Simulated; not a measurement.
Trial structures of GaSe3: starts and ends

Method: DFT PBE, scalar-relativistic, plane waves, PAW. All cells share a 420 eV cutoff and Γ-centred k meshes spaced at most about 0.3 Å⁻¹ (about 0.25 or finer for metals, 2π included). No spin polarisation in the final relaxations.

Each guess was relaxed in cell and atoms at zero pressure, within the symmetry of its start. These are static total energies at zero pressure. Coordination counts Se atoms around Ga (those within 1.25 times the shortest such distance or 1.15 times the sum of covalent radii, 1.27 where that leaves under three; a plus sign parts nearer from farther groups; the shortest distance is added where it exceeds 1.18 times the sum of covalent radii).

| guess | made from | start group | V start (Å³/atom) | end group | V end (Å³/atom) | coordination at the end | gap on mesh (eV) | E over the lowest end (meV/atom) |
| --- | --- | --- | --- | --- | --- | --- | --- | --- |
| 1 | random cell | Im-3m | 28.7 | Im-3m | 22.1 | Ga 6 | 0 | 0 |
| 2 | SnRh3 type | P6_3/mmc | 22.8 | ? | ? | ? | ? | ? |
| 3 | AlPt3 type | I4/mcm | 24.4 | I4/mcm | 23.0 | Ga 4 | 0 | 80 |
| 4 | random cell | Fm-3m | 31.6 | Fm-3m (BiF3 (D0_3)) | 20.4 | Ga 8+6 from 3.0 Å | 0 | 405 |
| 5 | Mg3Hg type | Pm-3m | 27.3 | Pm-3m | 21.2 | Ga 12 from 3.1 Å | 0 | 487 |
| 6 | TaF3 type | Pm-3m | 29.8 | Pm-3m (ReO3) | 32.0 | Ga 6 | 0 | 534 |

Guess 2 as it starts:

```xyz
8
Lattice="6.4128 0.0000 0.0000 -3.2064 5.5537 0.0000 0.0000 0.0000 5.1226" Properties=species:S:1:pos:R:3 pbc="T T T"
Ga    3.2064    1.8512    1.2806
Ga    0.0000    3.7025    3.8419
Se    1.5664    0.9043    3.8419
Se    4.8465    0.9043    3.8419
Se    3.2064    3.7450    3.8419
Se    1.6401    4.6493    1.2806
Se   -1.6401    4.6493    1.2806
Se    0.0000    1.8087    1.2806
```

Problem. Predict the end of this guess and its energy over the lowest end.

Solution. It ends in space group P6_3/mmc (No. 194), with a = 7.563 Å, c = 3.582 Å, 22.2 Å³/atom and no gap; its coordination is Ga 6. It lies 153 meV/atom over the lowest end, above guess 3 and below guess 4. Counting Se atoms around Ga, this end and the lowest (guess 1) both have Ga 6.

```yaml
crystal:
  lattice:
    - [7.56277, 0.00000, 0.00000]
    - [-3.78139, 6.54955, 0.00000]
    - [0.00000, 0.00000, 3.58193]
  atoms:
    - { symbol: Ga, position: [0.66667, 0.33333, 0.25000] }
    - { symbol: Ga, position: [0.33333, 0.66667, 0.75000] }
    - { symbol: Se, position: [0.36472, 0.18236, 0.75000] }
    - { symbol: Se, position: [0.81764, 0.18236, 0.75000] }
    - { symbol: Se, position: [0.81764, 0.63528, 0.75000] }
    - { symbol: Se, position: [0.63528, 0.81764, 0.25000] }
    - { symbol: Se, position: [0.18236, 0.81764, 0.25000] }
    - { symbol: Se, position: [0.18236, 0.36472, 0.25000] }
```

The zero of energy is the elements' standard structures at the same level; no fitted shifts are applied.

Problem. Is the lowest end bound against the elements?

Solution. Yes: its formation energy is −0.07 eV/atom. It lies below the elements, which doesn't yet make it stable against other compounds or structures.

Weakly bound directions are ill-defined at this level, which has no dispersion term (I4/mcm), and this can change margins and order among such cells. In Im-3m, Fm-3m, Pm-3m at 21.2 Å³/atom, Pm-3m at 32.0 Å³/atom an odd number of electrons in the primitive cell allows no gap without spin; a larger cell or a magnetic state could open one. A magnetic state wasn't ruled out in cells without spin, among them Im-3m, I4/mcm, Fm-3m, Pm-3m at 21.2 Å³/atom, Pm-3m at 32.0 Å³/atom. The reference form of Se is held partly by dispersion forces, which this level lacks. Cells relaxed within their symmetry can be saddle points. A lower structure may well exist outside this small set. Some types were kept out of the candidates beforehand, so the set may lack a known form.

Cost: 6 of the runs behind this (PBE cell relaxation; inputs of 4 to 8 atoms) took 57 s to 8 min of wall time each (median 95 s), on one thread of Intel Xeon at 2.5 GHz (Skylake/Cascade Lake). Launch command: `dft run input.yaml --threads 1 --pin off --max-ram 2560MiB --backend cpu --events-out ev --progress --plain --runs-dir out`. The hosts were shared, so the times are rough. The program was a development build.
